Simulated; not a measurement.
Formation energy of CuS in the zincblende structure

The computed numbers are results of r²SCAN, scalar-relativistic (collinear spin) in a plane-wave PAW code at 500 eV, 12×12×12 k-mesh, Gaussian smearing of 0.05 eV; PAW files: the program's generated set soft_2.

The start was a prototype's sites filled with these elements. The Crystallography Open Database lists the compound in space groups Cmcm, P63/mmc, so this is a trial structure.

It takes space group F-43m (No. 216, cubic). The conventional cell has a = 5.165 Å, b = 5.165 Å, c = 5.165 Å, α = 90.00°, β = 90.00°, γ = 90.00°. Cu (site symmetry -43m) is surrounded by 4 S at 2.24 Å. S (site symmetry -43m) has 4 Cu at 2.24 Å as nearest neighbours. (Neighbours are counted to 15 % beyond the shortest distance.)

The elements were computed in their standard states with the same datasets, cutoff and functional. Absolute energies hang on the potentials; compare differences alone.

Energy of the relaxed cell (2 atoms, smearing extrapolated to zero): -7537.612 eV. Elements, in eV/atom: Cu -6631.239, S -905.816.

Task: What is the formation energy?

Result: [-7537.612 − (1 × -6631.239 + 1 × -905.816)] / 2 = -0.28 eV/atom, or -27 kJ per mole of atoms.

The value is for 0 K, without zero-point energy. Uncorrected semilocal values for oxides, chalcogenides and halides often miss by tenths of an eV an atom. A negative value shows stability against the elements alone, not against other compounds or structures.

The calculation's cell holds 25 valence electrons, an odd number. Without magnetic order each band takes two, so one stays part-filled and the crystal must be a metal. (Only strong correlation, outside this picture, could make a Mott insulator of it.)

The run behind this (2 atoms in its input, 3 SCF iterations) took 41 s on 2 threads of Arm Neoverse V2, with a peak memory of 0.48 GiB. Launch command: `dft run input.yaml --threads 2 --pin off --max-ram 2662MiB --backend cpu --events-out ev --progress --plain --runs-dir out`. The host was shared, and the program was a development build.
